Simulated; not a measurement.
# TiZn (element-swapped structure): how the settings move a single-point run

How sensitive is a single-point run of TiZn (element-swapped structure) to its settings? A reference run comes first, then four runs with altered input.

Program: an electronic-structure code. Level of theory: reference: DFT r2SCAN, plane waves, PAW, scalar-relativistic, no spin polarisation. These are calculated values, not measurements.

### 1 The structure to begin with

It takes space group Pm-3m (No. 221, cubic). Conventional cell: a = 3.079 Å, b = 3.079 Å, c = 3.079 Å, α = 90.00°, β = 90.00°, γ = 90.00°. Around Zn (site symmetry m-3m) lie 8 Ti at 2.67 Å. Ti (site symmetry m-3m) is surrounded by 8 Zn at 2.67 Å.

Coordinates:

```xyz
2
Lattice="3.0794 0.0000 0.0000 0.0000 3.0794 0.0000 0.0000 0.0000 3.0794" Properties=species:S:1:pos:R:3 pbc="T T T"
Zn    1.5397    1.5397    1.5397
Ti    0.0000    0.0000    0.0000
```

### 2 The reference run

The input, input.yaml:

```yaml
crystal:
  lattice:
    - [3.079373, 0.0, 0.0]
    - [0.0, 3.079373, 0.0]
    - [0.0, 0.0, 3.079373]
  atoms:
    - { symbol: Zn, position: [0.5, 0.5, 0.5] }
    - { symbol: Ti, position: [0.0, 0.0, 0.0] }
  symmetry: { tolerance: 0.0003 }
kpoints:
  mp_grid: { grid: [6, 6, 6], shift: [0, 0, 0] }
magnetization:
  spin_polarized: false
scf:
  occupations: { method: gaussian, width: 0.0318 }
hamiltonian:
  pseudopotentials: { kind: paw }
  xc: r2scan
basis:
  ecutwfc: 500
output:
  forces: true
  stress: true
  eigenvalues: true
  write_density: true
  write_potential: true
  elf: true
  volumetric_format: npy
```

On the command line:

```console
dft run input.yaml --threads 1 --pin off --max-ram 2560MiB --backend cpu --events-out ev --progress --plain --runs-dir out
```

Log:

```text
Warning: RAYON_NUM_THREADS=1 ignored (pool sized by the plan → 1); use --threads N
Engine: dft, aarch64-unknown-linux-gnu
Pseudopotentials: kind: paw
Pseudopotential: Zn, paw, valence charge 12, recommended cutoff 500 eV (meta_gga), Zn.paw
Pseudopotential: Ti, paw, valence charge 12, recommended cutoff 500 eV (meta_gga), Ti.paw
Functional definition: r2SCAN
  parameter k0 = 0.174
  parameter k1 = 0.065
  parameter a1 = 4.9479
  exchange = r2scan_x(k0 = k0, k1 = k1, a1 = a1)
  correlation = r2scan_c
Crystal: 2 atoms, lattice volume = 29.200 Å³
Basis set: ecut = 500 eV, 739 PW (Γ), exchange–correlation on 96×96×96 points (64 copies of the dense FFT grid, shifted against one another)
Bands: 16, of which v1, the nominal top of the filled ones, is band 12 counted from 1 (11 counted from 0)
Symmetry: 48 space group operations
Space group: Pm-3m (ITA 221), of the structure as read, at distance tolerance 9.2e-4 Å
k-points: 20 of 216
Non-local potential: Zn, projectors of the file, l = 0: 2, l = 1: 2, l = 2: 3, l = 3: 1
Non-local potential: Ti, projectors of the file, l = 0: 3, l = 1: 2, l = 2: 3, l = 3: 1
PAW form: soft (Blöchl's): semilocal exchange-correlation on the pseudo side does not see the compensation charge
PAW frozen core: Zn, regenerated for the run's functional (the file was generated under x = pbe(κ = 0.804, μ = 0.2195149727645171), c = pbe(β = 0.06672455060314922))
PAW frozen core: Ti, regenerated for the run's functional (the file was generated under x = pbe(κ = 0.804, μ = 0.2195149727645171), c = pbe(β = 0.06672455060314922))
PAW one-centre angular grid: Zn, 590 points (default); XC on 261 of its mesh's 2673 points in the sphere
PAW one-centre angular grid: Ti, 590 points (default); XC on 160 Gauss nodes
Initial density: superposition of atomic densities (neutral atoms: chi_scale 0, normalization atom), corrected by the library's trained network
Initial wavefunctions: pseudopotential atomic-orbital guess
Functional: x = r2scan, c = r2scan; τ floored in thin density (d = 2e-4 eV/Å³)
SCF iter   1: F=—  HF=-5830.504057 eV  |F-HF|=—  |Δ(HF+E_count)|=         —  Δρ=2.64e-2  dr2=1.88e-1  dr2_τ=1.16e-2  ethr=1.77e-3  ⟨swp⟩=5.8  Hψ=1651  notcnv=0
preconditioner: auto → none  [insulator: Δε(μ)=0.294 eV  Ē_g=8.403 eV  σ=0.032 eV  W_gap=0.76  n_scr=6 (ndim 8)  ℏωp=27.5 eV  f_vac=0.000  D(μ)=1.71/eV (n_scr^D=18)  ε∞_Penn≈11.7]
SCF iter   2: F=—  HF=-5830.541648 eV  |F-HF|=—  |Δ(HF+E_count)|=   3.76e-2  Δρ=2.34e-2  dr2=1.73e-1  dr2_τ=7.68e-3  ethr=7.84e-4  ⟨swp⟩=2.5  Hψ=752  notcnv=0
SCF iter   3: F=—  HF=-5830.491948 eV  |F-HF|=—  |Δ(HF+E_count)|=   4.97e-2  Δρ=4.13e-3  dr2=1.69e-3  dr2_τ=1.27e-4  ethr=7.22e-4  ⟨swp⟩=2.3  Hψ=664  notcnv=0
SCF iter   4: F=—  HF=-5830.493519 eV  |F-HF|=—  |Δ(HF+E_count)|=   1.57e-3  Δρ=3.07e-3  dr2=1.56e-3  dr2_τ=4.06e-5  ethr=7.02e-6  ⟨swp⟩=2.0  Hψ=584  notcnv=0
SCF iter   5: F=—  HF=-5830.492976 eV  |F-HF|=—  |Δ(HF+E_count)|=   5.43e-4  Δρ=8.06e-4  dr2=1.40e-4  dr2_τ=1.68e-6  ethr=6.51e-6  ⟨swp⟩=2.0  Hψ=555  notcnv=0
SCF iter   6: F=—  HF=-5830.492960 eV  |F-HF|=—  |Δ(HF+E_count)|=   1.55e-5  Δρ=1.57e-4  dr2=5.11e-6  dr2_τ=5.59e-8  ethr=5.84e-7  ⟨swp⟩=2.6  Hψ=473  notcnv=0
SCF iter   7: F=—  HF=-5830.492967 eV  |F-HF|=—  |Δ(HF+E_count)|=   6.74e-6  Δρ=1.39e-5  dr2=1.89e-8  dr2_τ=4.10e-9  ethr=4.17e-10  ⟨swp⟩=6.5  Hψ=2176  notcnv=0
SCF iter   8: F=-5830.492967 eV  HF=-5830.492967 eV  |F-HF|=6.44e-10  |Δ(HF+E_count)|=   1.90e-8  Δρ=2.34e-6  dr2=6.03e-10  dr2_τ=8.07e-11  ethr=7.86e-11  ⟨swp⟩=4.8  Hψ=1713  notcnv=0
SCF 1 converged in 8 iterations: F = -5830.492967 eV  dr2 = 6.03e-10
SCF converged after 8 iterations
Free energy (F): -5830.492967 eV
Harris-Foulkes:  -5830.492967 eV  (|F-HF|=6.44e-10)
Internal energy: -5830.492173 eV  (E = F + TS)
E sigma→0 (E₀):  -5830.492570 eV
Entropy (-TS):   -0.000794 eV (-0.397 meV/atom)
Fermi energy:    13.632735 eV
--- Per-component energies (eV) ---
  E_band       = -87.307312
  E_kinetic    = 405.173454
  E_local      = -2212.251972  (includes V_loc(G=0)·N_el)
  E_nonlocal   = 617.355356
  E_hartree    = 928.719818
  E_xc         = -219.739770
  E_vxc        = -190.890385  (∫ρ·V_xc dr)
  E_paw        = -2898.772397  (= ΣΔE_a)
  E_vpaw       = -576.753859  (= ΣTr[D̂ρ^β])
  E_aug_tail   = 0.000058  (compensation charges beyond the density's cutoff)
  E_vtau       = 12.620835  (kinetic-family band-sum trace: ∫τ·v_τ [+ j·A + Jᵃ·Aᵃ] dr)
  E_ewald      = -2450.540644
  E_core_change = -0.436076  (= ΣΔE_core)
  E_smearing   = -0.000794  (= −TS)
  E_closure    = -0.000000  (closes the sum)
  Σ components = -5830.492967   (vs F -5830.492967, Δ=0.00e0)
--- Forces (eV/Å), atoms counted from 1 ---
  atom   1  Zn     0.00000000     0.00000000    -0.00000000
  atom   2  Ti    -0.00000000     0.00000000     0.00000000
  max |Σ_I F_I| component: 5.02e-29 eV/Å
--- Stress (GPa, compression-positive) ---
        5.635738      -0.000000      -0.000000
        0.000000       5.635738       0.000000
       -0.000000       0.000000       5.635738
  P = ⅓ Tr σ = 5.6357 GPa (56.357 kbar)
--- Band table (eV; the first three rows and the last of 20) ---
  k-point 0: bands = ["-45.5830", "-20.6760", "-20.6760", "-20.6760", "4.4468", "5.8634", "5.8634", "6.4739", "6.4739", "6.4739", "13.0511", "13.0511", "16.2549", "16.2549", "16.2549", "20.6384"]
  k-point 1: bands = ["-45.5772", "-20.7369", "-20.6711", "-20.6711", "4.9513", "5.9124", "5.9782", "6.4450", "6.4450", "6.4876", "12.9128", "13.0820", "15.6419", "15.6419", "16.2488", "18.7415"]
  k-point 2: bands = ["-45.5657", "-20.8569", "-20.6612", "-20.6612", "5.8986", "6.0122", "6.3883", "6.3883", "6.5153", "6.7267", "11.5163", "13.1489", "14.7833", "14.7833", "16.2365", "17.3566"]
  k-point 19: bands = ["-45.5165", "-20.8529", "-20.8529", "-20.8529", "6.1039", "6.1039", "6.1039", "6.7354", "6.7354", "11.1642", "11.1642", "11.1642", "16.2754", "16.9377", "16.9377", "19.8072"]
```

Wall time 2.4 s (1 thread of Arm Neoverse V2, shared host); peak memory 0.35 GiB.

### 3 Variant: symmetry.detect false, chi_scale 0.0, tolerance left out

input.yaml: that of step 2 with these lines changed.

```diff
@@ -8,3 +8,3 @@
     - { symbol: Ti, position: [0.0, 0.0, 0.0] }
-  symmetry: { tolerance: 0.0003 }
+  symmetry: { detect: false }
 kpoints:
@@ -15,2 +15,3 @@
   occupations: { method: gaussian, width: 0.0318 }
+  initial_density: { chi_scale: 0.0 }
 hamiltonian:
@@ -24,5 +25 @@
   eigenvalues: true
-  write_density: true
-  write_potential: true
-  elf: true
-  volumetric_format: npy
```

On the command line:

```console
dft run input.yaml --threads 1 --pin off --max-ram 2560MiB --backend cpu --events-out ev --progress --plain --runs-dir out
```

Log:

```text
Warning: RAYON_NUM_THREADS=1 ignored (pool sized by the plan → 1); use --threads N
Engine: dft, aarch64-unknown-linux-gnu
Pseudopotentials: kind: paw
Pseudopotential: Zn, paw, valence charge 12, recommended cutoff 500 eV (meta_gga), Zn.paw
Pseudopotential: Ti, paw, valence charge 12, recommended cutoff 500 eV (meta_gga), Ti.paw
Functional definition: r2SCAN
  parameter k0 = 0.174
  parameter k1 = 0.065
  parameter a1 = 4.9479
  exchange = r2scan_x(k0 = k0, k1 = k1, a1 = a1)
  correlation = r2scan_c
Crystal: 2 atoms, lattice volume = 29.200 Å³
Basis set: ecut = 500 eV, 739 PW (Γ), exchange–correlation on 96×96×96 points (64 copies of the dense FFT grid, shifted against one another)
Bands: 16, of which v1, the nominal top of the filled ones, is band 12 counted from 1 (11 counted from 0)
Symmetry: 1 space group operations
k-points: 112 of 216 (time reversal used)
Non-local potential: Zn, projectors of the file, l = 0: 2, l = 1: 2, l = 2: 3, l = 3: 1
Non-local potential: Ti, projectors of the file, l = 0: 3, l = 1: 2, l = 2: 3, l = 3: 1
PAW form: soft (Blöchl's): semilocal exchange-correlation on the pseudo side does not see the compensation charge
PAW frozen core: Zn, regenerated for the run's functional (the file was generated under x = pbe(κ = 0.804, μ = 0.2195149727645171), c = pbe(β = 0.06672455060314922))
PAW frozen core: Ti, regenerated for the run's functional (the file was generated under x = pbe(κ = 0.804, μ = 0.2195149727645171), c = pbe(β = 0.06672455060314922))
PAW one-centre angular grid: Zn, 590 points (default); XC on 261 of its mesh's 2673 points in the sphere
PAW one-centre angular grid: Ti, 590 points (default); XC on 160 Gauss nodes
Initial density: superposition of atomic densities (chi_scale 0, normalization cell)
Initial wavefunctions: pseudopotential atomic-orbital guess
Functional: x = r2scan, c = r2scan; τ floored in thin density (d = 2e-4 eV/Å³)
SCF iter   1: F=—  HF=-5830.777956 eV  |F-HF|=—  |Δ(HF+E_count)|=         —  Δρ=7.41e-2  dr2=1.31e0  dr2_τ=1.70e-2  ethr=3.10e-3  ⟨swp⟩=5.7  Hψ=8414  notcnv=0
preconditioner: auto → none  [insulator: Δε(μ)=0.280 eV  Ē_g=7.345 eV  σ=0.032 eV  W_gap=0.67  n_scr=6 (ndim 8)  ℏωp=27.5 eV  f_vac=0.000  D(μ)=1.69/eV (n_scr^D=18)  ε∞_Penn≈15.0]
SCF iter   2: F=—  HF=-5830.596301 eV  |F-HF|=—  |Δ(HF+E_count)|=   1.82e-1  Δρ=3.90e-2  dr2=1.69e-1  dr2_τ=9.64e-3  ethr=3.10e-3  ⟨swp⟩=2.5  Hψ=4136  notcnv=0
SCF iter   3: F=—  HF=-5830.493909 eV  |F-HF|=—  |Δ(HF+E_count)|=   1.02e-1  Δρ=1.22e-2  dr2=3.92e-2  dr2_τ=1.62e-3  ethr=7.06e-4  ⟨swp⟩=2.2  Hψ=4054  notcnv=0
SCF iter   4: F=—  HF=-5830.493181 eV  |F-HF|=—  |Δ(HF+E_count)|=   7.28e-4  Δρ=7.61e-3  dr2=1.29e-2  dr2_τ=5.82e-4  ethr=1.63e-4  ⟨swp⟩=2.7  Hψ=3876  notcnv=0
SCF iter   5: F=—  HF=-5830.492272 eV  |F-HF|=—  |Δ(HF+E_count)|=   9.09e-4  Δρ=2.59e-3  dr2=5.77e-4  dr2_τ=6.37e-5  ethr=5.38e-5  ⟨swp⟩=3.0  Hψ=3578  notcnv=0
SCF iter   6: F=—  HF=-5830.492985 eV  |F-HF|=—  |Δ(HF+E_count)|=   7.12e-4  Δρ=8.59e-4  dr2=1.35e-4  dr2_τ=8.73e-7  ethr=2.40e-6  ⟨swp⟩=2.0  Hψ=3124  notcnv=0
SCF iter   7: F=—  HF=-5830.492969 eV  |F-HF|=—  |Δ(HF+E_count)|=   1.58e-5  Δρ=6.24e-5  dr2=6.43e-7  dr2_τ=5.63e-9  ethr=5.61e-7  ⟨swp⟩=2.0  Hψ=2610  notcnv=0
SCF iter   8: F=—  HF=-5830.492967 eV  |F-HF|=—  |Δ(HF+E_count)|=   1.88e-6  Δρ=9.32e-6  dr2=1.58e-8  dr2_τ=2.91e-10  ethr=4.17e-10  ⟨swp⟩=5.9  Hψ=8559  notcnv=0
SCF iter   9: F=-5830.492967 eV  HF=-5830.492967 eV  |F-HF|=5.00e-11  |Δ(HF+E_count)|=  9.88e-10  Δρ=9.51e-7  dr2=1.19e-10  dr2_τ=2.35e-12  ethr=6.57e-11  ⟨swp⟩=2.3  Hψ=5655  notcnv=0
SCF 1 converged in 9 iterations: F = -5830.492967 eV  dr2 = 1.19e-10
SCF converged after 9 iterations
Free energy (F): -5830.492967 eV
Harris-Foulkes:  -5830.492967 eV  (|F-HF|=5.00e-11)
Internal energy: -5830.492173 eV  (E = F + TS)
E sigma→0 (E₀):  -5830.492570 eV
Entropy (-TS):   -0.000794 eV (-0.397 meV/atom)
Fermi energy:    13.632752 eV
--- Per-component energies (eV) ---
  E_band       = -87.306932
  E_kinetic    = 405.173410
  E_local      = -2212.251350  (includes V_loc(G=0)·N_el)
  E_nonlocal   = 617.355196
  E_hartree    = 928.719336
  E_xc         = -219.739802
  E_vxc        = -190.890432  (∫ρ·V_xc dr)
  E_paw        = -2898.772302  (= ΣΔE_a)
  E_vpaw       = -576.753944  (= ΣTr[D̂ρ^β])
  E_aug_tail   = 0.000058  (compensation charges beyond the density's cutoff)
  E_vtau       = 12.620838  (kinetic-family band-sum trace: ∫τ·v_τ [+ j·A + Jᵃ·Aᵃ] dr)
  E_ewald      = -2450.540644
  E_core_change = -0.436076  (= ΣΔE_core)
  E_smearing   = -0.000794  (= −TS)
  E_closure    = -0.000000  (closes the sum)
  Σ components = -5830.492967   (vs F -5830.492967, Δ=0.00e0)
--- Forces (eV/Å), atoms counted from 1 ---
  atom   1  Zn     0.00000003    -0.00000000     0.00000000
  atom   2  Ti     0.00000016    -0.00000003     0.00000002
  max |Σ_I F_I| component: 1.94e-7 eV/Å
--- Stress (GPa, compression-positive) ---
        5.635748       0.000000       0.000001
        0.000000       5.635749       0.000001
        0.000001       0.000001       5.635750
  P = ⅓ Tr σ = 5.6357 GPa (56.357 kbar)
--- Band table (eV; the first three rows and the last of 112) ---
  k-point 0: bands = ["-45.5829", "-20.6760", "-20.6760", "-20.6760", "4.4468", "5.8634", "5.8634", "6.4739", "6.4739", "6.4739", "13.0511", "13.0511", "16.2549", "16.2549", "16.2549", "20.6384"]
  k-point 1: bands = ["-45.5772", "-20.7368", "-20.6711", "-20.6711", "4.9513", "5.9125", "5.9782", "6.4450", "6.4450", "6.4877", "12.9128", "13.0821", "15.6419", "15.6419", "16.2489", "18.7416"]
  k-point 2: bands = ["-45.5657", "-20.8569", "-20.6612", "-20.6612", "5.8986", "6.0122", "6.3883", "6.3883", "6.5153", "6.7267", "11.5163", "13.1489", "14.7833", "14.7833", "16.2365", "17.3566"]
  k-point 111: bands = ["-45.5164", "-20.8529", "-20.8529", "-20.8529", "6.1039", "6.1039", "6.1039", "6.7354", "6.7354", "11.1642", "11.1642", "11.1642", "16.2754", "16.9377", "16.9377", "19.8072"]
```

Run time: 13 s. Hardware: 1 thread of Arm Neoverse V2, shared host; peak memory 0.41 GiB.

With the changed use of symmetry and start the energy agrees within 0.5 meV/atom.

(Part 1 of 2 ends here.)
